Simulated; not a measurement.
## Calculated ⁵⁷Fe Mössbauer parameters for FeWClO₄ under strain

Cell: a Materials Project structure (computed, not necessarily an observed phase), relaxed with PBE at fixed cell and then changed (x stretched by 4 %, ions relaxed).

```
Fe W Cl O
1.0
     7.07175    0.00000    0.00000
     0.00000    6.79976    0.00000
     0.00000    0.00000    5.57694
Fe W Cl O
2 2 2 8
Direct
  0.00000 0.50000 0.25344
  0.50000 0.00000 0.74656
  0.00000 0.00000 0.98485
  0.50000 0.50000 0.01515
  0.00000 0.50000 0.64779
  0.50000 0.00000 0.35221
  0.21133 0.00000 0.80824
  0.50000 0.28125 0.83348
  0.00000 0.21875 0.16652
  0.00000 0.78125 0.16652
  0.28867 0.50000 0.19176
  0.50000 0.71875 0.83348
  0.78867 0.00000 0.80824
  0.71133 0.50000 0.19176
```

Sites (sets of like atoms) are named by element and the number of their first atom in this list.

Level of theory: DFT, PBE, plane waves and PAW, scalar-relativistic, collinear spin, 420 eV cutoff, Γ-centred 3×3×4 k-points, Fermi–Dirac smearing 0.02 eV. Start moments as typed (μB): 5 on each Fe, none on the rest. The program fits them to the shells of the files, so those used differ somewhat.

Isomer shifts (against α-Fe) follow from the electron density at the nucleus, δ = α(ρ − ρ₀), with α = -0.366 mm s⁻¹ a₀³ and ρ₀ = 14904.00 a₀⁻³ from a line fitted to 10 measured compounds at this level of theory (rms miss 0.11 mm/s). ΔE_Q = ½eQV_zz(1 + η²/3)^½ with Q = 0.160 b for the 14.4 keV state. B_c is the Fermi-contact field along the atom's own moment; orbital and dipolar fields are not included.

Task: What would the ⁵⁷Fe spectrum's parameters be?

Result: 

```json
{"site": "Fe", "atoms": "1, 2", "first shell": "4 O at 1.97–2.07 Å, 1 Cl at 2.20 Å", "ρ − ρ₀ (a₀⁻³)": "-1.64", "δ (mm/s)": "0.60", "ΔE_Q (mm/s)": "-0.50", "η": "0.11", "|m| (μB)": "3.69", "B_c (T)": "-30.9"}
```

The shift of Fe is typical of high-spin Fe(III).

Runs of this kind can end above the lowest electronic state. With these PAW files V_zz is typically within 2 to 3 % of all-electron values, but misses above 10 % occur on Fe. All moments are parallel here, as the start or the cell imposes; many such compounds order antiparallel, where fields and spin densities carried over to other atoms largely cancel. The magnetic order is the one that the run reached from its start moments, not necessarily the measured one; the program found signs of a lower order. Semilocal functionals underestimate the core's spin polarisation, so contact fields of ionic iron come out too small in magnitude.

Run time: the run behind this (14 atoms in its input) needed 53 s of wall time on 4 threads of Arm Neoverse V1, with a peak memory of 1.1 GiB. Launch command: `dft run input.yaml --threads 4 --pin off --max-ram 8192MiB --backend cpu --events-out ev --progress --plain --runs-dir out`. The host was shared, so the time is rough. The program was a development build.
